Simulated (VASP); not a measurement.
# PtS (F-43m) in VASP: further runs

The runs below take PtS through single point, with LDA+U.

Everything below comes from runs of VASP 6.6.1. Logs are shortened: lines on timing, memory, paths and dates and some standing lists are left out, and cuts for length are marked.

## Step 1: Starting point

It takes space group F-43m (No. 216, cubic). The conventional cell has a = 5.791 Å, b = 5.791 Å, c = 5.791 Å, α = 90.00°, β = 90.00°, γ = 90.00°. Around Pt (site symmetry -43m) lie 4 S at 2.51 Å. Around S (site symmetry -43m) lie 4 Pt at 2.51 Å.

The cell comes from a database or a generator and needn't be the stable form of this composition.

## Step 2: Single point, LDA+U, collinear spin, ferromagnetic start

File INCAR:

```
SYSTEM = PtS
PREC = Accurate
ENCUT = 520
EDIFF = 1E-6
ISMEAR = 0
SIGMA = 0.05
LREAL = .False.
LASPH = .True.
NELM = 80
ALGO = Normal
ISIF = 2
LWAVE = .False.
LCHARG = .False.
ISPIN = 2
MAGMOM = 0.5 0
LORBIT = 11
LMAXMIX = 4
LDAU = .True.
LDAUTYPE = 2
LDAUL = 2 -1
LDAUU = 8 0
LDAUJ = 0 0
LDAUPRINT = 1
NBANDS = 19
```

File KPOINTS:

```
Automatic mesh
0
Gamma
  6 6 6
  0 0 0
```

File POSCAR:

```
PtS
1.0
    0.0000000000      2.8954083300      2.8954083300
    2.8954083300      0.0000000000      2.8954083300
    2.8954083300      2.8954083300      0.0000000000
Pt S
1 1
Direct
    0.0000000000      0.0000000000      0.0000000000
    0.2500000000      0.2500000000      0.2500000000
```

Potentials or basis: VASP PAW LDA potentials, release 64 (Pt, S).

On the command line:

```console
$ cat potpaw_LDA.64/Pt/POTCAR potpaw_LDA.64/S/POTCAR > POTCAR
$ mpirun -np 1 vasp_std > vasp.out
```

OUTCAR:

```text
SYSTEM = PtS
   PREC = Accurate
   ENCUT = 520
   EDIFF = 1E-6
   ISMEAR = 0
   LREAL = .False.
   LASPH = .True.
   NELM = 80
   ISIF = 2
   ISPIN = 2
   LORBIT = 11

 ion  position               nearest neighbor table
   1  0.000  0.000  0.000-   2 2.51   2 2.51   2 2.51   2 2.51
   2  0.250  0.250  0.250-   1 2.51   1 2.51   1 2.51   1 2.51

  LATTYP: Found a face centered cubic cell.
 ALAT       =     5.7908166600

  Lattice vectors:

 A1 = (   0.0000000000,   2.8954083300,   2.8954083300)
 A2 = (   2.8954083300,   0.0000000000,   2.8954083300)
 A3 = (   2.8954083300,   2.8954083300,   0.0000000000)

Analysis of symmetry for initial positions (statically):
=====================================================================
 Subroutine PRICEL returns:
 Original cell was already a primitive cell.

 Routine SETGRP: Setting up the symmetry group for a
 face centered cubic supercell.

 Subroutine GETGRP returns: Found 24 space group operations
 (whereof 24 operations were pure point group operations)
 out of a pool of 48 trial point group operations.

The static configuration has the point symmetry T_d .

Analysis of symmetry for dynamics (positions and initial velocities):
=====================================================================
 Subroutine PRICEL returns:
 Original cell was already a primitive cell.

 Routine SETGRP: Setting up the symmetry group for a
 face centered cubic supercell.

 Subroutine GETGRP returns: Found 24 space group operations
 (whereof 24 operations were pure point group operations)
 out of a pool of 48 trial point group operations.

The dynamic configuration has the point symmetry T_d .

Analysis of structural, dynamic, and magnetic symmetry:
=====================================================================
 Subroutine PRICEL returns:
 Original cell was already a primitive cell.

 Routine SETGRP: Setting up the symmetry group for a
 face centered cubic supercell.

 Subroutine GETGRP returns: Found 24 space group operations
 (whereof 24 operations were pure point group operations)
 out of a pool of 48 trial point group operations.

The overall configuration has the point symmetry T_d .

 Subroutine INISYM returns: Found 24 space group operations
 (whereof 24 operations are pure point group operations),
 and found     1 'primitive' translations

[... 167 lines left out ...]
  o =  0.9499  v =  0.0000  0.0000  0.0000  0.0000  0.0000  0.0000  0.0000 -0.1803 -0.0000 -0.9836      0.0000  0.0000  0.0000  0.0000  0.0000  0.0000  0.0000  0.0000  0.0000  0.0000
  o =  0.9499  v =  0.0000  0.0000  0.5394  0.0000  0.8420  0.0000  0.0000  0.0000  0.0000  0.0000      0.0000  0.0000  0.0000  0.0000  0.0000  0.0000  0.0000  0.0000  0.0000  0.0000
  o =  0.9499  v =  0.0000 -0.0000 -0.8420  0.0000  0.5394  0.0000  0.0000  0.0000  0.0000  0.0000      0.0000  0.0000  0.0000  0.0000  0.0000  0.0000  0.0000  0.0000  0.0000  0.0000

 number of electron      15.9999997 magnetization       0.0000768

 Free energy of the ion-electron system (eV)
  ---------------------------------------------------
  ext. energy  EPLUGINS =         0.00000000
  ---------------------------------------------------
  free energy    TOTEN  =        -6.26388196 eV

  energy without entropy =       -6.26208122  energy(sigma->0) =       -6.26298159

 E-fermi :   2.8185     XC(G=0):  -9.7876

 val. band max:        2.7734518939   @ k =  -0.3333   0.3333   0.0000
 cond. band min:       3.0143175950   @ k =   0.5000   0.3333   0.1667
 fundamental gap:      0.2408657011
 Fermi energy:         2.8184851662

 spin component 1

 k-point     1 :       0.0000    0.0000    0.0000
  band No.  band energies     occupation
      1     -10.1275      1.00000
      2      -2.3178      1.00000
      3      -2.3178      1.00000
      4      -2.3178      1.00000
      5      -0.8565      1.00000
      6      -0.8565      1.00000
[... 328 lines left out ...]
      5      -0.5710      1.00000
      6      -0.0424      1.00000
[... 11 lines left out ...]
     18      19.0475      0.00000
     19      21.1950      0.00000
 Fermi energy:         2.8184851662

 spin component 2

 k-point     1 :       0.0000    0.0000    0.0000
  band No.  band energies     occupation
      1     -10.1274      1.00000
      2      -2.3179      1.00000
      3      -2.3179      1.00000
      4      -2.3179      1.00000
      5      -0.8565      1.00000
      6      -0.8565      1.00000
[... 329 lines left out ...]
      6      -0.0423      1.00000
[... 11 lines left out ...]
     18      19.0475      0.00000
     19      21.1950      0.00000

------------------------ aborting loop because EDIFF is reached ----------------------------------------

  FORCE on cell =-STRESS in cart. coord.  units (eV):
  Direction    XX          YY          ZZ          XY          YZ          ZX
  --------------------------------------------------------------------------------------
  -------------------------------------------------------------------------------------
  Total       -6.8173120     -6.8173120     -6.8173120      0.0000000      0.0000000      0.0000000
  in kB     -224.9905593   -224.9905593   -224.9905593      0.0000000      0.0000000      0.0000000
  external PRESSURE =    -224.9905593 kB  Pullay stress =       0.0000000 kB

 VOLUME and BASIS-vectors are now :
 -----------------------------------------------------------------------------
  energy-cutoff  :      520.00
  volume of cell :       48.55
      direct lattice vectors                 reciprocal lattice vectors
     0.000000000  2.895408330  2.895408330    -0.172687215  0.172687215  0.172687215
     2.895408330  0.000000000  2.895408330     0.172687215 -0.172687215  0.172687215
     2.895408330  2.895408330  0.000000000     0.172687215  0.172687215 -0.172687215

 POSITION                                       TOTAL-FORCE (eV/Angst)
 -----------------------------------------------------------------------------------
      0.00000      0.00000      0.00000        -0.000000     -0.000000     -0.000000
      1.44770      1.44770      1.44770         0.000000      0.000000      0.000000
 -----------------------------------------------------------------------------------
    total drift:                                0.000000      0.000000      0.000000

  FREE ENERGIE OF THE ION-ELECTRON SYSTEM (eV)
  ---------------------------------------------------
  free  energy   TOTEN  =        -6.2638819593 eV

  energy  without entropy=       -6.2620812231  energy(sigma->0) =       -6.26298159

 total charge

# of ion       s       p       d       tot
------------------------------------------
    1        0.472   0.314   8.880   9.666
    2        1.362   2.086   0.000   3.449
--------------------------------------------------
tot          1.835   2.400   8.880  13.114

 magnetization (x)

# of ion       s       p       d       tot
------------------------------------------
    1       -0.000   0.000  -0.000  -0.000
    2        0.000   0.000   0.000   0.000
--------------------------------------------------
tot         -0.000   0.000  -0.000  -0.000
```

stdout:

```text
POSCAR found type information on POSCAR PtS
 POSCAR found :  2 types and       2 ions
 scaLAPACK will be used
 LDA part: xc-table for (Slater(with rela. corr.)+CA(PZ))
 , standard interpolation
 POSCAR, INCAR and KPOINTS ok, starting setup
 FFT: planning ... GRIDC
 FFT: planning ... GRID_SOFT
 FFT: planning ... GRID
 WAVECAR not read
 entering main loop
```

It took 18 s on 1 thread of Intel Xeon Platinum 8559C (Emerald Rapids), shared host; peak memory 0.16 GiB.

What came out:

| Item | Value |
| --- | --- |
| Free energy | -6.2639 eV |
| Pressure | -22.5 GPa |
| Band gap on the k mesh | none (metal or under the smearing width) |
| Net moment | 0.00 μB per cell |
| Valence electrons inside the program's atomic spheres | Pt 9.67; S 3.45 |

Eigenvalues of the final occupation matrices:
| site | spin | trace | eigenvalues |
| --- | --- | --- | --- |
| site 1 d | 1 | 4.48 | 0.86 0.86 0.86 0.95 0.95 |
| site 1 d | 2 | 4.48 | 0.86 0.86 0.86 0.95 0.95 |

## Step 3: Single point, LDA+U, collinear spin, ferromagnetic start

File INCAR:

```
PREC = Accurate ; ENCUT = 520
EDIFF = 1E-6 ; ISMEAR = 0
SIGMA = 0.05 ; LREAL = False
LASPH = True ; NELM = 60
ALGO = Fast ; ISIF = 2
LWAVE = False ; LCHARG = False
ISPIN = 2 ; MAGMOM = 0.5 0
LORBIT = 11 ; LMAXMIX = 4
LDAU = True ; LDAUTYPE = 2
LDAUL = 2 -1 ; LDAUU = 8 0
LDAUJ = 0 0 ; LDAUPRINT = 1
```

File KPOINTS:

```
regular mesh
0
Gamma
  6 6 6
```

POSCAR is that of step 2.

Potentials or basis: VASP PAW LDA potentials, release 64 (Pt, S).

On the command line:

```console
$ cat potpaw_LDA.64/Pt/POTCAR potpaw_LDA.64/S/POTCAR > POTCAR
$ mpirun -np 1 vasp_std > vasp.out
```

OUTCAR:

```text
PREC = Accurate
   ENCUT = 520
   EDIFF = 1E-6
   ISMEAR = 0
   LREAL = False
   LASPH = True
   NELM = 60
   ISIF = 2
   ISPIN = 2
   LORBIT = 11

 ion  position               nearest neighbor table
   1  0.000  0.000  0.000-   2 2.51   2 2.51   2 2.51   2 2.51
   2  0.250  0.250  0.250-   1 2.51   1 2.51   1 2.51   1 2.51

  LATTYP: Found a face centered cubic cell.
 ALAT       =     5.7908166600

  Lattice vectors:

 A1 = (   0.0000000000,   2.8954083300,   2.8954083300)
 A2 = (   2.8954083300,   0.0000000000,   2.8954083300)
 A3 = (   2.8954083300,   2.8954083300,   0.0000000000)

[... 721 lines left out ...]

 VOLUME and BASIS-vectors are now :
 -----------------------------------------------------------------------------
  energy-cutoff  :      520.00
  volume of cell :       48.55
      direct lattice vectors                 reciprocal lattice vectors
     0.000000000  2.895408330  2.895408330    -0.172687215  0.172687215  0.172687215
     2.895408330  0.000000000  2.895408330     0.172687215 -0.172687215  0.172687215
     2.895408330  2.895408330  0.000000000     0.172687215  0.172687215 -0.172687215

 POSITION                                       TOTAL-FORCE (eV/Angst)
 -----------------------------------------------------------------------------------
      0.00000      0.00000      0.00000         0.000000      0.000000      0.000000
      1.44770      1.44770      1.44770        -0.000000     -0.000000     -0.000000
 -----------------------------------------------------------------------------------
    total drift:                                0.000000      0.000000      0.000000

  FREE ENERGIE OF THE ION-ELECTRON SYSTEM (eV)
  ---------------------------------------------------
  free  energy   TOTEN  =        -6.2638820535 eV

  energy  without entropy=       -6.2620813280  energy(sigma->0) =       -6.26298169

 total charge

# of ion       s       p       d       tot
------------------------------------------
    1        0.472   0.314   8.880   9.666
    2        1.362   2.086   0.000   3.449
--------------------------------------------------
tot          1.835   2.400   8.880  13.114

 magnetization (x)

# of ion       s       p       d       tot
------------------------------------------
    1       -0.000  -0.000  -0.000  -0.000
    2       -0.000  -0.000   0.000  -0.000
--------------------------------------------------
tot         -0.000  -0.000  -0.000  -0.000
```

Run time: 13 s. Hardware: 1 thread of AMD EPYC 9R45 (Zen 5), shared host; peak memory 0.13 GiB.

Results:

- Free energy: -6.2639 eV
- Pressure: -22.5 GPa
- Band gap on the k mesh: none (metal or under the smearing width)
- Net moment: 0.00 μB per cell
- Valence electrons inside the program's atomic spheres: Pt 9.67; S 3.45

Levels at points of the mesh, in eV from the Fermi level:
Spin up:
| k point | band 5 | band 6 | band 7 | band 8 | band 9 | band 10 | band 11 | band 12 |
| --- | --- | --- | --- | --- | --- | --- | --- | --- |
| (0.00, 0.00, 0.00) | -3.68 | -3.68 | 1.60 | 1.72 | 1.72 | 1.72 | 7.96 | 7.96 |
| (0.50, 0.00, 0.00) | -3.41 | -3.41 | -2.56 | 0.57 | 0.57 | 3.77 | 7.98 | 8.56 |
| (0.50, 0.50, 0.00) | -3.36 | -2.75 | -2.46 | -0.95 | -0.95 | 5.26 | 5.59 | 9.40 |
Spin down:
```csv
k point,band 4,band 5,band 6,band 7,band 8,band 9,band 10,band 11,band 12
"(0.00, 0.00, 0.00)",-5.14,-3.68,-3.68,1.60,1.72,1.72,1.72,7.96,7.96
"(0.50, 0.00, 0.00)",-4.33,-3.41,-3.41,-2.56,0.57,0.57,3.77,7.98,8.56
"(0.50, 0.50, 0.00)",-4.05,-3.36,-2.75,-2.46,-0.95,-0.95,5.26,5.59,9.40
```

Eigenvalues of the final occupation matrices:
```tsv
site	spin	trace	eigenvalues
site 1 d	1	4.48	0.86 0.86 0.86 0.95 0.95
site 1 d	2	4.48	0.86 0.86 0.86 0.95 0.95
```

Spin-orbit coupling is left out, which matters for the levels of Pt. The state reached can hang on the start; a lower one may exist.

## Step 4: Single point, LDA+U, collinear spin, zero start

File INCAR:

```
ALGO = Normal
EDIFF = 1E-7
ENCUT = 520
GGA = CA
ISIF = 2
ISMEAR = 0
ISPIN = 2
LASPH = True
LCHARG = True
LDAU = True
LDAUJ = 0 0
LDAUL = 2 -1
LDAUPRINT = 1
LDAUTYPE = 2
LDAUU = 8 0
LELF = True
LMAXMIX = 4
LORBIT = 11
LREAL = False
LVHAR = True
LWAVE = False
MAGMOM = 0 0
NBANDS = 19
NELM = 80
PREC = Accurate
SIGMA = 0.05
```

File KPOINTS:

```
k-points
0
Gamma
  6 6 6
```

POSCAR is that of step 3.

On the command line:

```console
$ cat potpaw_LDA.64/Pt/POTCAR potpaw_LDA.64/S/POTCAR > POTCAR
$ mpirun -np 1 vasp_std > vasp.out
```

It took 17 s on 1 thread of AMD EPYC 9R45 (Zen 5), shared host; peak memory 0.14 GiB.

It converged, with:

| Property | Result |
| --- | --- |
| Free energy | -6.2639 eV |
| Pressure | -22.5 GPa |
| Band gap on the k mesh | none (metal or under the smearing width) |
| Net moment | 0.00 μB per cell |
| Valence electrons inside the program's atomic spheres | Pt 9.67; S 3.45 |

Levels at points of the mesh, in eV from the Fermi level:
Spin up:
```
           k point  band 5  band 6  band 7  band 8  band 9  band 10  band 11  band 12
(0.00, 0.00, 0.00)   -3.68   -3.68    1.60    1.72    1.72     1.72     7.96     7.96
(0.50, 0.00, 0.00)   -3.41   -3.41   -2.56    0.57    0.57     3.77     7.98     8.56
(0.50, 0.50, 0.00)   -3.37   -2.75   -2.46   -0.95   -0.95     5.26     5.59     9.40
```
Spin down:
```csv
k point,band 4,band 5,band 6,band 7,band 8,band 9,band 10,band 11,band 12,band 13
"(0.00, 0.00, 0.00)",-5.14,-3.68,-3.68,1.60,1.72,1.72,1.72,7.96,7.96,7.96
"(0.50, 0.00, 0.00)",-4.33,-3.41,-3.41,-2.56,0.57,0.57,3.77,7.98,8.56,8.56
"(0.50, 0.50, 0.00)",-4.05,-3.37,-2.75,-2.46,-0.95,-0.95,5.26,5.59,9.40,12.11
```

Eigenvalues of the final occupation matrices:
```
    site  spin  trace               eigenvalues
site 1 d     1   4.48  0.86 0.86 0.86 0.95 0.95
site 1 d     2   4.48  0.86 0.86 0.86 0.95 0.95
```

Spin-orbit coupling is left out, which matters for the levels of Pt.

## Step 5: Single point, LDA+U, collinear spin, random start

File INCAR:

```
PREC     = Accurate       # precision mode
ENCUT    = 520            # plane-wave cutoff, eV
EDIFF    = 1E-7           # SCF threshold, eV
ISMEAR   = 0              # smearing method
SIGMA    = 0.05           # smearing width, eV
LREAL    = F              # projectors in reciprocal space
LASPH    = T              # aspherical terms in the spheres
NELM     = 80             # most SCF steps
ALGO     = Normal         # electronic algorithm
ISIF     = 2              # what is computed and relaxed
LWAVE    = F              # write WAVECAR
LCHARG   = F              # write CHGCAR
ISPIN    = 2              # spin polarisation
MAGMOM   = -0.39 0        # initial moments
LORBIT   = 11             # projections on sites
LMAXMIX  = 4              # l up to which the mixer works
LDAU     = T              # DFT+U
LDAUTYPE = 2            
LDAUL    = 2 -1           # shell
LDAUU    = 8 0            # U, eV
LDAUJ    = 0 0          
LDAUPRINT= 1            
GGA      = CA             # functional
```

File KPOINTS:

```
regular mesh
0
Gamma
  6 6 6
```

POSCAR is that of step 4.

On the command line:

```console
$ cat potpaw_LDA.64/Pt/POTCAR potpaw_LDA.64/S/POTCAR > POTCAR
$ mpirun -np 1 vasp_std > vasp.out
```

Run time: 11 s. Hardware: 1 thread of AMD EPYC 9R45 (Zen 5), shared host; peak memory 0.13 GiB.

It converged, with:

| Quantity | Value |
| --- | --- |
| Free energy | -6.2639 eV |
| Pressure | -22.5 GPa |
| Band gap on the k mesh | none (metal or under the smearing width) |
| Net moment | 0.00 μB per cell |
| Valence electrons inside the program's atomic spheres | Pt 9.67; S 3.45 |

Levels at points of the mesh, in eV from the Fermi level:
Spin up:
| k point | band 6 | band 7 | band 8 | band 9 | band 10 | band 11 |
| --- | --- | --- | --- | --- | --- | --- |
| (0.00, 0.00, 0.00) | -3.68 | 1.60 | 1.72 | 1.72 | 1.72 | 7.96 |
| (0.50, 0.00, 0.00) | -3.41 | -2.56 | 0.57 | 0.57 | 3.77 | 7.98 |
| (0.50, 0.50, 0.00) | -2.75 | -2.46 | -0.95 | -0.95 | 5.26 | 5.59 |
Spin down:
```
           k point  band 5  band 6  band 7  band 8  band 9  band 10  band 11  band 12
(0.00, 0.00, 0.00)   -3.68   -3.68    1.60    1.72    1.72     1.72     7.96     7.96
(0.50, 0.00, 0.00)   -3.41   -3.41   -2.56    0.57    0.57     3.77     7.98     8.56
(0.50, 0.50, 0.00)   -3.37   -2.75   -2.46   -0.95   -0.95     5.26     5.59     9.40
```

Eigenvalues of the final occupation matrices:
| site | spin | trace | eigenvalues |
| --- | --- | --- | --- |
| site 1 d | 1 | 4.48 | 0.86 0.86 0.86 0.95 0.95 |
| site 1 d | 2 | 4.48 | 0.86 0.86 0.86 0.95 0.95 |

Spin-orbit coupling is left out, which matters for the levels of Pt. The state reached can hang on the start; a lower one may exist.

## Step 6: Single point, LDA+U, collinear spin, ferromagnetic start

File INCAR:

```
ALGO = Normal ; EDIFF = 1E-7
ENCUT = 520 ; GGA = CA
ISIF = 2 ; ISMEAR = 0
ISPIN = 2 ; LASPH = T
LCHARG = F ; LDAU = T
LDAUJ = 0 0 ; LDAUL = 2 -1
LDAUPRINT = 1 ; LDAUTYPE = 2
LDAUU = 8 0 ; LMAXMIX = 4
LORBIT = 11 ; LREAL = F
LWAVE = F ; MAGMOM = 0.5 0
NBANDS = 19 ; NELM = 60
NUPDOWN = 0 ; PREC = Accurate
SIGMA = 0.05
```

File KPOINTS:

```
k-points
0
Gamma
  6 6 6
```

POSCAR is that of step 5.

Potentials or basis: VASP PAW LDA potentials, release 64 (Pt, S).

On the command line:

```console
$ cat potpaw_LDA.64/Pt/POTCAR potpaw_LDA.64/S/POTCAR > POTCAR
$ mpirun -np 1 vasp_std > vasp.out
```

It took 16 s on 1 thread of AMD EPYC 9R45 (Zen 5), shared host; peak memory 0.14 GiB.

The run converged. Its results:

```
Free energy                                           : -6.2639 eV
Pressure                                              : -22.5 GPa
Net moment                                            : 0.00 μB per cell
Valence electrons inside the program's atomic spheres : Pt 9.67; S 3.45
```

Eigenvalues of the final occupation matrices:
| site | spin | trace | eigenvalues |
| --- | --- | --- | --- |
| site 1 d | 1 | 4.48 | 0.86 0.86 0.86 0.95 0.95 |
| site 1 d | 2 | 4.48 | 0.86 0.86 0.86 0.95 0.95 |

Caveat: the total moment is fixed, so each spin has its own Fermi level. Spin-orbit coupling is left out, which matters for the levels of Pt.

## Step 7: Summary

| spin | fixed moment (μB) | gap on the mesh (eV) | pressure (GPa) | moment (μB) |
| --- | --- | --- | --- | --- |
| collinear, ferromagnetic start | - | none | -22.5 | 0.00 |
| collinear, zero start | - | none | -22.5 | 0.00 |
| collinear, random start | - | none | -22.5 | 0.00 |
| collinear, ferromagnetic start | 0 | - | -22.5 | 0.00 |

Alike in all rows: task single point; level LDA+U; potentials or basis VASP PAW LDA potentials, release 64 (Pt, S); Pt d U = 8 eV; cell as given; k mesh 6 × 6 × 6; cutoff (eV) 520; smearing gaussian 0.05 eV.

Every run on the cell as given and a fine mesh finds a metal.

Caveats: the total moment is fixed, so each spin has its own Fermi level (some runs).

Total energies depend on the potentials used, so only differences within one code and one set of settings carry meaning.
